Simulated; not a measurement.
**Ru₂C under compression: one row to predict**

The structure comes from a proposed guess, relaxed at this level; another structure or a mixture of phases may lie lower.

Level of theory: DFT PBE, scalar-relativistic, plane waves, PAW. Cutoff 420 eV, Γ-centred 6×6×6 mesh (12-atom cell), Gaussian smearing of 0.10 eV, no spin polarisation.

```
Ru C
1.0
     4.93494    0.00000    0.00000
     0.00000    5.63392    0.00000
     0.00000    0.00000    4.97465
Ru C
8 4
Direct
  0.24371 0.10705 0.07456
  0.75629 0.10705 0.42544
  0.25629 0.39295 0.57456
  0.74371 0.39295 0.92544
  0.24371 0.89295 0.57456
  0.75629 0.89295 0.92544
  0.25629 0.60705 0.07456
  0.74371 0.60705 0.42544
  0.50000 0.14542 0.75000
  0.00000 0.35458 0.25000
  0.50000 0.85458 0.25000
  0.00000 0.64542 0.75000
```

The cell was set to several volumes, with shape and atoms relaxed at each where symmetry leaves them free. Pressure is positive in compression, and energies count from the lowest row. No row has a gap on its mesh.

| row | V (Å³/atom) | P (GPa) | ΔE (meV/atom) |
| --- | --- | --- | --- |
| 1 | 10.143 | 51.90 | 198.7 |
| 2 | 10.489 | 35.51 | 105.0 |
| 3 | 10.834 | ? | ? |
| 4 | 11.180 | 9.91 | 10.3 |
| 5 | 11.526 | 0.00 | 0.0 |
| 6 | 11.872 | -8.37 | 9.4 |
| 7 | 12.217 | -15.40 | 35.4 |
| 8 | 12.678 | -22.99 | 91.2 |

Question: Find B = −V·ΔP/ΔV from rows 4 and 6 and from rows 1 and 2, and from the two its slope B′ and its value B0 at zero pressure.

Answer: Rows 4 and 6 give −(11.180 + 11.872)/2 × (-8.37 − (9.91))/(11.872 − 11.180) = 304.5 GPa at a mean pressure of 0.77 GPa. Rows 1 and 2 give −(10.143 + 10.489)/2 × (35.51 − (51.90))/(10.489 − 10.143) = 488.7 GPa at a mean pressure of 43.70 GPa. So B′ = (488.7 − 304.5)/(43.70 − (0.77)) = 4.29 and B0 = 304.5 − 4.29 × (0.77) = 301.2 GPa. A third-order Birch–Murnaghan fit to all the energies gives B0 = 302.5 GPa and B′ = 4.6.

Question: Estimate the pressure and energy of row 3.

Answer: From row 5, V0 = 11.526 × (1 + (0.00)/301.2) = 11.526 Å³/atom. Murnaghan's form P = (B0/B′)·[(V0/V)^B′ − 1] gives (301.2/4.29) × [(11.526/10.834)^4.29 − 1] = 21.36 GPa; the computed pressure is 21.64 GPa, so the estimate is off by -0.28 GPa. The work of compression from row 4, with the mean of the two pressures, gives ΔE = 10.3 + (21.36 + 9.91)/2 × (11.180 − 10.834)/160.2 × 1000 = 44.1 meV/atom (1 eV/Å³ = 160.2 GPa); the computed value is 43.9 meV/atom.

All volumes keep the k mesh of the relaxed cell. A later test with randomly moved atoms came back to the same energy, though modes that don't fit the test's cell weren't probed.

Wall time of the runs with 12 atoms in the input, where recorded: PBE fixed-volume relaxation (7 runs), 4 to 5.8 min each; PBE cell relaxation (2 runs), 2 to 7.4 min each. They ran on one thread of Intel Xeon Platinum 8259CL (Skylake/Cascade Lake). Launch command: `dft run input.yaml --threads 1 --pin off --max-ram 2560MiB --backend cpu --events-out ev --progress --plain --runs-dir out`. Each time covers all that its run computed. The hosts were shared, and the program was a development build.
